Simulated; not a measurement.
CsCl-type EuMg

Method: PBE+U (U_eff = 6 eV on Eu 4f), scalar-relativistic; collinear spin; PAW, 420 eV, Γ-centred 8×8×8 mesh, 0.05 eV Gaussian smearing. The datasets are the program's generated set soft_2.

```
Eu Mg
1.0
     4.08377    0.00000    0.00000
     0.00000    4.08377    0.00000
     0.00000    0.00000    4.08377
Eu Mg
1 1
Cartesian
  0.0000 0.0000 0.0000
  2.0419 2.0419 2.0419
```

The cell came from substitution into a structure type; no database entry of this phase was matched, which doesn't show that none exists.

The geometry is fixed. Moments are started on Eu in several ways. q is the propagation vector of an order in a doubled cell, in units of this cell's reciprocal vectors; doubled cells take an equivalent mesh or are counted from a ferromagnetic run in the same cell, unless said otherwise. Energies count from the first row, the state in which the cell was relaxed.

The starts:
- ferromagnetic
- no spin polarisation
- antiparallel, q = (0, 0, 1/2)
- antiparallel, q = (0, 1/2, 1/2)
- antiparallel, q = (1/2, 1/2, 1/2)

(1) Which start ends lowest?

Answer:

(1) Lowest: antiparallel, q = (0, 1/2, 1/2).

```json
{"start": "ferromagnetic", "largest typed moment (μB)": "7.72*", "ΔE (meV/atom)": "0.0", "gap on the mesh (eV)": "metal", "P (GPa)": "0.0", "final spin moments (μB)": "Eu 7.02; Mg 0.06"}
{"start": "no spin polarisation", "largest typed moment (μB)": "0.00", "ΔE (meV/atom)": "5035.2", "gap on the mesh (eV)": "metal", "P (GPa)": "-0.9", "final spin moments (μB)": "none"}
{"start": "antiparallel, q = (0, 0, 1/2)", "largest typed moment (μB)": "7.00*", "ΔE (meV/atom)": "-1.4", "gap on the mesh (eV)": "metal", "P (GPa)": "-0.2", "final spin moments (μB)": "Eu 7.02, -7.02"}
{"start": "antiparallel, q = (0, 1/2, 1/2)", "largest typed moment (μB)": "7.00*", "ΔE (meV/atom)": "-10.3", "gap on the mesh (eV)": "metal", "P (GPa)": "-0.2", "final spin moments (μB)": "Eu 7.06, -7.06"}
{"start": "antiparallel, q = (1/2, 1/2, 1/2)", "largest typed moment (μB)": "7.00*", "ΔE (meV/atom)": "3.2", "gap on the mesh (eV)": "metal", "P (GPa)": "-0.1", "final spin moments (μB)": "Eu 6.99, -6.99"}
```

A star marks runs that didn't start from the typed moments alone: they went on from the state of an earlier run.

The program marks the state without spin polarisation as possibly unstable.

The row without spin polarisation prices the pairing of the open shell's electrons, in one of several fillings that the shell can take under U, not a magnetic ordering energy.

Only orders that fit these small cells were tried, so the real crystal's order may be another.

No spin–orbit coupling, a notable omission for heavy elements. Site moments are of spin, integrated over atomic spheres.

Cost: 7 of the runs behind this (inputs of 2 to 4 atoms) needed 4.5 to 84 s of wall time each (median 13 s), on 2 threads of Arm Neoverse V1. Launch command: `dft run input.yaml --threads 2 --pin off --max-ram 2662MiB --backend cpu --events-out ev --progress --plain --runs-dir out`. The hosts were shared with other jobs. The program was a development build.
